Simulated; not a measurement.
ZrP₂O₂: stable or not

The cell was found from a structure generator's guess, not taken from experiment.

Theory: DFT PBE+D3(BJ), scalar-relativistic, plane waves, PAW. Plane waves to 420 eV, a 12×12×1 mesh through Γ for the 5-atom cell and 0.02 eV Gaussian smearing; no spin polarisation.

Only a and b repeat, and vacuum parts the sheet from its images along c.

```cif
data_structure
_symmetry_space_group_name_H-M 'P 1'
_symmetry_Int_Tables_number 1
_cell_length_a 3.2623
_cell_length_b 3.2623
_cell_length_c 35.6918
_cell_angle_alpha 90.000
_cell_angle_beta 90.000
_cell_angle_gamma 120.000
_cell_volume 328.96
loop_
_atom_site_label
_atom_site_type_symbol
_atom_site_fract_x
_atom_site_fract_y
_atom_site_fract_z
_atom_site_occupancy
Zr1 Zr 0.00000 0.00000 0.22204 1
P1 P 0.66667 0.33333 0.36755 1
P2 P 0.33333 0.66667 0.33275 1
O1 O 0.66667 0.33333 0.24906 1
O2 O 0.33333 0.66667 0.19486 1
```

The zero of energy is the elements' standard structures at the same level (O₂ as a molecule); no fitted shifts are applied. The references include black phosphorus.

**Question.** These tests were run: energy against the elements; phonons at Γ. What do they show?

**Answer.**

```
                       test                       result
energy against the elements               −1.853 eV/atom
               phonons at Γ  lowest optical mode 23 cm⁻¹
```

It fails none of these tests. Other phases of the system weren't compared here, so this isn't yet thermodynamic stability. Phonons away from Γ weren't computed.

The run for the phonons used a 12×12×1 k mesh.

Wall time of the runs, where recorded: PBE+D3(BJ) single point (5 atoms), 5.3 s; PBE+D3(BJ) cell relaxation (2 runs, 5 atoms), 51 s to 2.1 min each; PBE+D3(BJ) phonon run, 6.1 min. They ran on one thread of Arm Neoverse V2. Launch command: `dft run input.yaml --threads 1 --pin off --max-ram 2560MiB --backend cpu --events-out ev --progress --plain --runs-dir out`. This isn't a like-for-like benchmark. The hosts were shared, and the program was a development build.
